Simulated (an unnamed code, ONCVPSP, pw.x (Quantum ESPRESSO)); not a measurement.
# From atom to crystal: ONCV potential for Mo (Z = 42)

* Element: Mo
* Generator: ONCVPSP 4.0.1.1 (patched build)
* Type: optimised norm-conserving Vanderbilt (ONCV)
* Functional: PBE
* Relativity: scalar-relativistic
* Frozen core: [Ar] 3d10
* Valence charge: 14
* Reference configuration: 4s2 4p6 4d6
* Partial waves: 4s: rc 1.95 bohr, ncon 3, nbas 7, qcut 6.9 1/bohr, 2 projectors, debl 3 Ha; 4p: rc 1.85 bohr, ncon 3, nbas 6, qcut 8.1 1/bohr, 1 projector; 4d: rc 1.75 bohr, ncon 4, nbas 6, qcut 5.6 1/bohr, local
* Local potential: the d channel
* Core correction: none

Atomic tests: cutoffs needed: 20 Ha and 36 Ha (the cutoffs (Ha) at which the residual kinetic energy of the hardest occupied pseudo-wave falls to 1 and 0.1 mHa per electron); ghost test: no bound ghost flagged; no localised positive-energy state flagged; configuration tests: 1 of 4 tests not solved or not reliable.

Crystal test: bcc Mo in pw.x 7.5, no spin, 15³ k-points, Fermi–Dirac smearing 0.01 Ry, cutoffs 85/340 Ry. The reference is all-electron LAPW (unnamed code) with the same functional, mesh and smearing; V0 and B0 come from Birch–Murnaghan fits to the pressures at five volumes. Errors are pseudo minus all-electron; Δ is the rms difference of the E(V) curves that follow from these fits, minima aligned, over ±6 % about the mean V0. Mesh and smearing are coarse, so the numbers serve the comparison and aren't converged zero-temperature values; the lattice is a test structure that the element need not adopt.

All-electron: a0 = 3.162 Å (V0 = 15.80 Å³/atom), B0 = 259.2 GPa.

**Question.** How far does the potential miss the all-electron equation of state?

**Answer.** mean pressure error (GPa): +0.48; a0 (Å): 3.164; a0 error (%): +0.06; B0 error (%): +0.6; Δ (meV/atom): 1.7. Atomic configuration tests: 1 of 4 tests not solved or not reliable.

```tsv
V (Å³/atom)	P all-electron (GPa)	P pseudo (GPa)
15.012	14.82	15.50
15.407	6.93	7.49
15.802	-0.00	0.47
16.197	-6.08	-5.69
16.592	-11.41	-11.09
```

**Question.** At the middle volume, how do free energy and pressure move when the wave cutoff is lowered (ecutrho kept at four times it)?

**Answer.**

```
cutoff (Ry)  shift of F (meV/atom)  shift of P (GPa)
         38                 +156.6             -3.24
         51                  +95.0             -1.34
         68                  +19.8             -1.18
```

The run at the middle volume (120 k-points, 9 iterations) took about 33 s on one core of a shared host (Neoverse-N1, 64 threads, 124 GiB, load 57).
